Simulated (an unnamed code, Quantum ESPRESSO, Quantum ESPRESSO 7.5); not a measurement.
**Charging H-SiC-H chair, 1 layer**

How does the Fermi level of H-SiC-H chair, 1 layer move as charge is added against a counter-electrode?

Main program and level: Quantum ESPRESSO 7.5; plane-wave DFT, PBE, GBRV ultrasoft pseudopotentials (geometry by the unnamed code with PAW datasets; geometry under PBE).

## (1) The starting structure

The cell holds 4 atoms: 2 H, 1 C and 1 Si. Its edges and angles: a = 3.086 Å, b = 3.086 Å, c = 19.113 Å, α = 90.0°, β = 90.0°, γ = 120.0°. Vacuum lies along c.

This sheet is a model structure: its symmetry is held, and its stability is not tested here.

## (2) Relaxation with the unnamed code

The geometry comes first, from a plane-wave PAW code, so that the later runs on this slab share one structure.

The input, input.yaml:

```yaml
crystal:
  lattice:
    - [3.0855, 0.0, 0.0]
    - [-1.54275, 2.6721213834, 0.0]
    - [0.0, 0.0, 19.1133333333]
  atoms:
    - { symbol: H, position: [0.6666666667, 0.3333333333, 0.4185559819] }
    - { symbol: C, position: [0.6666666667, 0.3333333333, 0.4745378444] }
    - { symbol: Si, position: [0.3333333333, 0.6666666667, 0.5071503314] }
    - { symbol: H, position: [0.3333333333, 0.6666666667, 0.5814440181] }
kpoints:
  mp_grid: { grid: [12, 12, 1] }
hamiltonian:
  xc: pbe
scf:
  occupations: { method: fermi_dirac, width: 0.05 }
  convergence: { dr2_threshold: 1.0e-08 }
efield:
  axis: 3
  dipole_correction: true
  ramp_position: 0.97
  ramp_width: 0.04
relax:
  f_tol: 0.01
  cell: { fix: [c, alpha, beta] }
output:
  write_potential: true
  write_density: true
  volumetric_format: npy
```

Run with:

```bash
$ dft run input.yaml --threads 2 --pin off --max-ram 4096MiB --backend cpu --events-out ev --progress --plain --runs-dir out
```

Numbers of over 12 decimals in the logs are rounded to 6 here.

The log of the run:

```text
Warning: relax.cell: scf.convergence.dr2_threshold = 1e-8 eV is looser than the 4e-10 eV advised for a relaxation that steers and ends on the stress (1e-10 eV for each atom of the cell: 4). What an SCF threshold leaves in a stress goes as its square root, and in the free energy as the threshold itself, and one threshold admits the most on a small cell: [figures from the program's tests cut] Set scf.convergence.dr2_threshold to 4e-10 eV or tighter. The threshold is an SCF's pass mark: one that does not reach it within its budget of iterations ends unconverged, or closes short of it on a stop that the run arms, and scf.convergence.dr2_threshold's page says what that costs each kind of run
Engine: dft, aarch64-unknown-linux-gnu
Pseudopotentials: kind: paw
Pseudopotential: H, paw, valence charge 1, recommended cutoff 420 eV (normal), H.paw
Pseudopotential: C, paw, valence charge 4, recommended cutoff 420 eV (normal), C.paw
Pseudopotential: Si, paw, valence charge 4, recommended cutoff 420 eV (normal), Si.paw
Functional definition: PBE
  parameter kappa = 0.804
  parameter beta = 0.066725
  exchange = pbe_x(kappa = kappa, mu = beta*pi^2/3)
  correlation = pbe_c(beta = beta)
Crystal: 4 atoms, lattice volume = 157.586 Å³
Basis set: ecut = 420 eV, 3051 PW (Γ), exchange–correlation on 48×48×256 points (8 copies of the dense FFT grid, shifted against one another)
Bands: 9, of which v1, the nominal top of the filled ones, is band 5 counted from 1 (4 counted from 0)
Symmetry: 6 space group operations
Space group: P3m1 (ITA 156), of the structure as read, at distance tolerance 5.4e-5 Å
k-points: 19 of 144 (time reversal used)
Non-local potential: H, projectors of the file, l = 0: 2, l = 1: 1
Non-local potential: C, projectors of the file, l = 0: 2, l = 1: 2, l = 2: 1
Non-local potential: Si, projectors of the file, l = 0: 2, l = 1: 2, l = 2: 2
PAW form: soft (Blöchl's): semilocal exchange-correlation on the pseudo side does not see the compensation charge
PAW one-centre angular grid: H, 110 points (default); XC on 64 Gauss nodes
PAW one-centre angular grid: C, 110 points (default); XC on 64 Gauss nodes
PAW one-centre angular grid: Si, 110 points (default); XC on 64 Gauss nodes
Initial density: superposition of atomic densities (neutral atoms: chi_scale 0, normalization atom), corrected by the library's trained network
Initial wavefunctions: pseudopotential atomic-orbital guess
Functional: x = pbe(κ = 0.804, μ = 0.219515), c = pbe(β = 0.066725)
SCF iter   1: F=—  HF=-918.908154 eV  |F-HF|=—  |Δ(HF+E_count)|=         —  Δρ=1.84e-3  dr2=1.22e-2  ethr=1.77e-3  p=-0.046 e·Å  D=-5.27e-2 V/Å  ΔV_dip=1.01 eV  dr2_dipole=3.98e-5  V_vac-E_F(+/−)=3.88/2.88 eV  ⟨swp⟩=7.4  Hψ=1633  notcnv=0
efield: sawtooth ramp at fractional position 0.9700 (set: `efield.ramp_position`, or a place that a band, a saddle search or an elastic batch's reference lends), width 0.0400; the density the first Hamiltonian is built on has a dipole p = -0.046 e·Å; the dipole correction subtracts the counter field D = -5.27e-2 V/Å, which shifts the + side's vacuum level by +1.01 eV against the − side's; the planar-averaged density in the ramp window peaks in size at 2.0e-5 e/Å³
preconditioner: auto → none  [insulator: Δε(μ)=3.693 eV  Ē_g=11.746 eV  σ=0.050 eV  W_gap=1.00  n_scr=10 (ndim 8)  ℏωp=9.4 eV  f_vac=0.691  D(μ)=0.00/eV (n_scr^D=0)  ε∞_Penn≈1.6]
SCF iter   2: F=—  HF=-918.910272 eV  |F-HF|=—  |Δ(HF+E_count)|=   2.12e-3  Δρ=8.27e-4  dr2=5.66e-3  ethr=1.22e-4  p=-0.042 e·Å  D=-4.80e-2 V/Å  ΔV_dip=0.92 eV  dr2_dipole=1.74e-3  V_vac-E_F(+/−)=3.64/2.72 eV  ⟨swp⟩=3.0  Hψ=478  notcnv=0
SCF iter   3: F=—  HF=-918.909249 eV  |F-HF|=—  |Δ(HF+E_count)|=   1.02e-3  Δρ=5.61e-4  dr2=1.34e-3  ethr=5.66e-5  p=-0.059 e·Å  D=-6.81e-2 V/Å  ΔV_dip=1.30 eV  dr2_dipole=2.84e-5  V_vac-E_F(+/−)=3.88/2.58 eV  ⟨swp⟩=2.4  Hψ=306  notcnv=0
SCF iter   4: F=—  HF=-918.909275 eV  |F-HF|=—  |Δ(HF+E_count)|=   2.60e-5  Δρ=2.37e-4  dr2=2.24e-4  ethr=1.34e-5  p=-0.061 e·Å  D=-7.05e-2 V/Å  ΔV_dip=1.35 eV  dr2_dipole=5.08e-6  V_vac-E_F(+/−)=3.86/2.52 eV  ⟨swp⟩=2.5  Hψ=264  notcnv=0
SCF iter   5: F=—  HF=-918.909317 eV  |F-HF|=—  |Δ(HF+E_count)|=   4.17e-5  Δρ=5.64e-5  dr2=6.79e-6  ethr=2.24e-6  p=-0.063 e·Å  D=-7.18e-2 V/Å  ΔV_dip=1.37 eV  dr2_dipole=1.77e-8  V_vac-E_F(+/−)=3.85/2.48 eV  ⟨swp⟩=2.7  Hψ=293  notcnv=0
SCF iter   6: F=—  HF=-918.909360 eV  |F-HF|=—  |Δ(HF+E_count)|=   4.24e-5  Δρ=1.33e-5  dr2=1.87e-7  ethr=6.79e-8  p=-0.063 e·Å  D=-7.21e-2 V/Å  ΔV_dip=1.38 eV  dr2_dipole=4.96e-9  V_vac-E_F(+/−)=3.84/2.46 eV  ⟨swp⟩=2.5  Hψ=261  notcnv=0
SCF iter   7: F=—  HF=-918.909360 eV  |F-HF|=—  |Δ(HF+E_count)|=   3.36e-7  Δρ=3.07e-6  dr2=1.28e-8  ethr=1.87e-9  p=-0.063 e·Å  D=-7.21e-2 V/Å  ΔV_dip=1.38 eV  dr2_dipole=1.40e-11  V_vac-E_F(+/−)=3.84/2.46 eV  ⟨swp⟩=2.4  Hψ=271  notcnv=0
SCF iter   8: F=-918.909360 eV  HF=-918.909360 eV  |F-HF|=1.48e-10  |Δ(HF+E_count)|=   1.38e-9  Δρ=6.29e-7  dr2=7.62e-10  ethr=1.00e-10  p=-0.063 e·Å  D=-7.22e-2 V/Å  ΔV_dip=1.38 eV  dr2_dipole=7.08e-11  V_vac-E_F(+/−)=3.84/2.46 eV  ⟨swp⟩=8.9  Hψ=943  notcnv=0
SCF 1 converged in 8 iterations: F = -918.909360 eV  dr2 = 7.62e-10
  greatest PAW one-centre occupation: 0.649 electrons in one spin orbital (limit 2), on the C atom at site 1 (counted from 0), in its partial waves of l = 0
relax step   1: F+E_penalty+E_count = -918.90935988 eV  Δ(F+E_penalty+E_count) = +0.000e0 eV  max|allowed force component| = 2.117e0 eV/Å  Δτ_max = 0.0000 Å  P = +1.495 GPa  Ω = 157.586 Å³  fix = [c, alpha, beta]  reactions: c +3.022 GPa  (8 SCF iters, accepted)
Crystal: 4 atoms, lattice volume = 161.311 Å³
Basis set: ecut = 420 eV, 3123 PW (Γ), exchange–correlation on 48×48×256 points (8 copies of the dense FFT grid, shifted against one another)
Initial density: handed on by an earlier stage of this run
Initial wavefunctions: those handed on with the density
iter 1 solved again at ethr=3.68e-4 eV; its pass at ethr=3.10e-3 eV (dr2=3.68e-2 eV) is discarded
SCF iter   1: F=—  HF=-919.004392 eV  |F-HF|=—  |Δ(HF+E_count)|=         —  Δρ=3.42e-3  dr2=3.71e-2  ethr=3.68e-4  p=-0.064 e·Å  D=-7.22e-2 V/Å  ΔV_dip=1.38 eV  dr2_dipole=3.23e-3  V_vac-E_F(+/−)=3.84/2.47 eV  ⟨swp⟩=1.1  Hψ=1631  notcnv=0
[...]
SCF iter   5: F=—  HF=-919.004960 eV  |F-HF|=—  |Δ(HF+E_count)|=   5.46e-5  Δρ=5.78e-5  dr2=2.30e-6  ethr=4.49e-7  p=-0.081 e·Å  D=-9.06e-2 V/Å  ΔV_dip=1.73 eV  dr2_dipole=1.58e-9  V_vac-E_F(+/−)=4.33/2.60 eV  ⟨swp⟩=2.2  Hψ=231  notcnv=0
SCF iter   6: F=—  HF=-919.004980 eV  |F-HF|=—  |Δ(HF+E_count)|=   2.05e-5  Δρ=7.61e-6  dr2=7.43e-8  ethr=2.30e-8  p=-0.081 e·Å  D=-9.05e-2 V/Å  ΔV_dip=1.73 eV  dr2_dipole=5.00e-10  V_vac-E_F(+/−)=4.33/2.60 eV  ⟨swp⟩=1.7  Hψ=214  notcnv=0
SCF iter   7: F=-919.004980 eV  HF=-919.004980 eV  |F-HF|=5.55e-10  |Δ(HF+E_count)|=   3.39e-8  Δρ=1.66e-6  dr2=2.54e-9  ethr=1.00e-10  p=-0.081 e·Å  D=-9.05e-2 V/Å  ΔV_dip=1.73 eV  dr2_dipole=1.95e-11  V_vac-E_F(+/−)=4.33/2.60 eV  ⟨swp⟩=9.4  Hψ=1001  notcnv=0
SCF 3 converged in 7 iterations: F = -919.004980 eV  dr2 = 2.54e-9
  greatest PAW one-centre occupation: 0.645 electrons in one spin orbital (limit 2), on the C atom at site 1 (counted from 0), in its partial waves of l = 0
relax step   3: F+E_penalty+E_count = -919.00498040 eV  Δ(F+E_penalty+E_count) = -1.123e-2 eV  max|allowed force component| = 1.014e-1 eV/Å  Δτ_max = 0.0280 Å  P = +0.020 GPa  Ω = 161.282 Å³  energy of the carried Pulay correction = -1.521e-3 eV  fix = [c, alpha, beta]  reactions: c +0.024 GPa  (7 SCF iters, accepted)
[...]
relax step   4: F+E_penalty+E_count = -919.00508610 eV  Δ(F+E_penalty+E_count) = -1.057e-4 eV  max|allowed force component| = 6.605e-3 eV/Å  Δτ_max = 0.0024 Å  P = -0.002 GPa  Ω = 161.448 Å³  energy of the carried Pulay correction = -1.588e-3 eV  fix = [c, alpha, beta]  reactions: c +0.007 GPa  (5 SCF iters, accepted)
Initial wavefunctions: pseudopotential atomic-orbital guess (no wavefunctions were taken with the density)
iter 1 solved again at ethr=9.87e-7 eV; its pass at ethr=3.10e-3 eV (dr2=9.87e-5 eV) is discarded
SCF iter   1: F=—  HF=-919.005990 eV  |F-HF|=—  |Δ(HF+E_count)|=         —  Δρ=9.90e-5  dr2=1.00e-6  ethr=9.87e-7  p=-0.082 e·Å  D=-9.17e-2 V/Å  ΔV_dip=1.75 eV  dr2_dipole=5.01e-10  V_vac-E_F(+/−)=4.37/2.62 eV  ⟨swp⟩=3.3  Hψ=2130  notcnv=0
efield: sawtooth ramp at fractional position 0.9700 (set: `efield.ramp_position`, or a place that a band, a saddle search or an elastic batch's reference lends), width 0.0400; the density the first Hamiltonian is built on has a dipole p = -0.082 e·Å; the dipole correction subtracts the counter field D = -9.17e-2 V/Å, which shifts the + side's vacuum level by +1.75 eV against the − side's; the planar-averaged density in the ramp window peaks in size at 8.0e-7 e/Å³
preconditioner: auto → none  [insulator: Δε(μ)=3.749 eV  Ē_g=11.474 eV  σ=0.050 eV  W_gap=1.00  n_scr=10 (ndim 8)  ℏωp=9.2 eV  f_vac=0.701  D(μ)=0.00/eV (n_scr^D=0)  ε∞_Penn≈1.6]
SCF iter   2: F=—  HF=-919.006589 eV  |F-HF|=—  |Δ(HF+E_count)|=   5.99e-4  Δρ=4.95e-5  dr2=2.39e-7  ethr=1.00e-8  p=-0.082 e·Å  D=-9.17e-2 V/Å  ΔV_dip=1.75 eV  dr2_dipole=1.29e-9  V_vac-E_F(+/−)=4.36/2.61 eV  ⟨swp⟩=2.0  Hψ=277  notcnv=0
SCF iter   3: F=—  HF=-919.006886 eV  |F-HF|=—  |Δ(HF+E_count)|=   2.97e-4  Δρ=1.30e-5  dr2=1.45e-7  ethr=2.39e-9  p=-0.082 e·Å  D=-9.18e-2 V/Å  ΔV_dip=1.75 eV  dr2_dipole=1.67e-8  V_vac-E_F(+/−)=4.36/2.60 eV  ⟨swp⟩=2.0  Hψ=277  notcnv=0
SCF iter   4: F=—  HF=-919.006922 eV  |F-HF|=—  |Δ(HF+E_count)|=   3.60e-5  Δρ=2.81e-6  dr2=1.89e-8  ethr=1.45e-9  p=-0.082 e·Å  D=-9.17e-2 V/Å  ΔV_dip=1.75 eV  dr2_dipole=4.23e-9  V_vac-E_F(+/−)=4.36/2.60 eV  ⟨swp⟩=2.5  Hψ=252  notcnv=0
SCF iter   5: F=-919.006925 eV  HF=-919.006925 eV  |F-HF|=2.65e-7  |Δ(HF+E_count)|=   3.17e-6  Δρ=7.56e-7  dr2=3.29e-10  ethr=1.00e-10  p=-0.082 e·Å  D=-9.17e-2 V/Å  ΔV_dip=1.75 eV  dr2_dipole=1.64e-11  V_vac-E_F(+/−)=4.36/2.60 eV  ⟨swp⟩=13.1  Hψ=1484  notcnv=0
SCF 5 converged in 5 iterations: F = -919.006925 eV  dr2 = 3.29e-10
relax step   5: F+E_penalty+E_count = -919.00692532 eV  Δ(F+E_penalty+E_count) = -1.839e-3 eV  max|allowed force component| = 6.273e-3 eV/Å  Δτ_max = 0.0000 Å  P = +0.009 GPa  Ω = 161.448 Å³  fix = [c, alpha, beta]  reactions: c +0.002 GPa  stress off target by 1.20e-2 GPa on what of the cell is left free  SCF on the basis re-selected at this cell (its energy is not comparable with the rows above)  (5 SCF iters)
basis re-selected at this cell: Δ(F+E_penalty+E_count) = -1.839e-3 eV, ΔP = +0.011 GPa vs the last step (what re-selecting the basis moved, of the pressure what is left beyond the Pulay correction that the steps carried, after the strain that the cell walked since its last selection, with what the two solves' SCF thresholds leave and, on support functions, any second-order correction that the steps lacked; it is no m [...]
WARN: The output density's exchange-correlation potential varies sharply where the density is thin. Do not read a vacuum level from v_tot or v_xc, or from such a field of the output density. On a cell that repeats whose density bears no net charge and no dipole along the vacuum's axis use v_es (v_loc + v_h of the components); under efield.dipole_correction with no amplitude use v_es + v_field, which holds any externa [...]
SCF converged after 5 iterations
Free energy (F): -919.006925 eV
Harris-Foulkes:  -919.006925 eV  (|F-HF|=2.65e-7)
Internal energy: -919.006925 eV  (E = F + TS)
E sigma→0 (E₀):  -919.006925 eV
Fermi energy:    -1.402590 eV
Dipole field:    D = -0.091727 V/Å  (p = -0.081841 e·Å, saw-weighted, corrected)
Work function:   Φ+ = 4.3572 eV   Φ− = 2.6041 eV
Levels:          The Fermi level and band energies are counted from a zero that moves with the ramp; work functions are not
--- Per-component energies (eV) ---
  E_band       = -84.996437
  E_kinetic    = 160.669557
  E_local      = -2583.998982  (includes V_loc(G=0)·N_el)
  E_nonlocal   = 55.466139
  E_hartree    = 1212.136323
  E_xc         = -122.280947
  E_vxc        = -130.826442  (∫ρ·V_xc dr)
  E_paw        = -613.244352  (= ΣΔE_a)
  E_vpaw       = -10.626298  (= ΣTr[D̂ρ^β])
  E_aug_tail   = -0.002527  (compensation charges beyond the density's cutoff)
  E_efield     = 0.003754  (sawtooth field / dipole correction)
  E_vefield    = 0.049000  (∫n·V_field dr)
  E_ewald      = 972.244110
  E_smearing   = -0.000000  (= −TS)
  E_closure    = -0.000000  (closes the sum)
  Σ components = -919.006925   (vs F -919.006925, Δ=0.00e0)
--- Forces (eV/Å), atoms counted from 1 ---
  atom   1  H      0.00000000    -0.00000000     0.00498172
  atom   2  C      0.00000000     0.00000000    -0.00404562
  atom   3  Si     0.00000000    -0.00000000    -0.00626925
  atom   4  H      0.00000000     0.00000000     0.00534823
  max |Σ_I F_I| component: 1.51e-5 eV/Å
--- Stress (GPa, compression-positive) ---
        0.012037      -0.000000      -0.000000
       -0.000000       0.012037      -0.000000
       -0.000000      -0.000000       0.002159
  P = ⅓ Tr σ = 0.0087 GPa (0.087 kbar)
--- Band table (eV; the first three rows and the last of 19) ---
  k-point 0: bands = ["-16.6729", "-10.3013", "-5.6482", "-3.3023", "-3.3023", "0.4744", "1.7885", "2.3845", "2.4697"]
  k-point 1: bands = ["-16.5672", "-10.2242", "-5.6166", "-3.8581", "-3.4471", "0.6018", "1.9308", "2.5144", "2.7985"]
  k-point 2: bands = ["-16.2556", "-10.0112", "-5.5934", "-5.0394", "-3.8030", "0.9604", "2.3448", "2.6351", "2.9499"]
  k-point 18: bands = ["-13.7534", "-9.9944", "-7.7727", "-7.2000", "-5.4270", "1.9898", "3.9352", "3.9824", "6.1933"]
--- Relaxed structure (4 steps of the walk, 4 accepted, 1 SCFs on fresh bases) ---
  F+E_penalty+E_count = -919.00692532 eV   max|allowed force component| = 6.273e-3 eV/Å   (the final SCF, on the basis selected at the relaxed cell)
  cell:  # Å, volume = 161.4477 Å³
    - [3.123075, 0.0, 0]
    - [-1.561538, 2.704662, 0]
    - [0, 0, 19.1133333333]
  atoms:
    - { symbol: H, position: [0.666667, 0.333333, 0.417365] }
    - { symbol: C, position: [0.666667, 0.333333, 0.475285] }
    - { symbol: Si, position: [0.333333, 0.666667, 0.505375] }
    - { symbol: H, position: [0.333333, 0.666667, 0.583663] }
```

Run time: 9 s. Hardware: 2 threads of Arm Neoverse V2, shared host; peak memory 0.4 GiB.

Step by step:

```csv
step,energy less that of the first step (eV),largest force component (eV/Å),pressure (GPa),volume (Å³)
1,0.0000,2.1166,1.49,157.59
2,-0.0844,0.5225,0.51,161.31
3,-0.0956,0.1014,0.02,161.28
4,-0.0957,0.0066,0.00,161.45
5*,-0.0976,0.0063,0.01,161.45
```

Relaxation steps marked * repeat the geometry before them on a plane-wave basis chosen anew for their cell, so energy and pressure can jump there.

```csv
cell as run,before,after,change
a (Å),3.086,3.123,+1.2 %
b (Å),3.086,3.123,+1.2 %
```

The atoms that moved most (Å, along periodic axes as changes of fractional coordinates times the final cell, across vacuum about the mean position):

```csv
atom,dx,dy,dz,length
H4,0.000,0.000,0.042,0.042
Si3,0.000,0.000,-0.034,0.034
H1,0.000,0.000,-0.023,0.023
C2,0.000,0.000,0.014,0.014
```

The relaxed structure:

```xyz
4
Lattice="3.1231 0.0000 0.0000 -1.5615 2.7047 0.0000 0.0000 0.0000 19.1133" Properties=species:S:1:pos:R:3
H     1.5615    0.9016    7.9772
C     1.5615    0.9016    9.0843
Si    0.0000    1.8031    9.6594
H     0.0000    1.8031   11.1558
```

Read from the output:

| Property | Result |
| --- | --- |
| free energy | -919.0069 eV |
| Fermi energy | -1.403 eV |
| gap by band count | 3.777 eV |
| symmetry operations | 6 |
| dipole along the normal | -0.08184 e·Å |
| vacuum level at the upper face over a Fermi level inside the gap | 4.357 eV |
| vacuum level at the lower face over a Fermi level inside the gap | 2.604 eV |

(Continued in part 2 of 4.)

[Logs are printed without paths, hosts, clocks, repeated set-up lines and the standing remarks that a program may print on its own settings, such as how far it seeks lower states.]

[Hosts, paths, dates, database ids (printed as entryN), source tags and the programs' standing remarks are cut or masked in the printed files.]

[Maps of the electrostatic potential energy from the unnamed code leave out the sawtooth potential of an applied field or a dipole correction, so their vacuum need not be flat; planar profiles and work functions include it.]
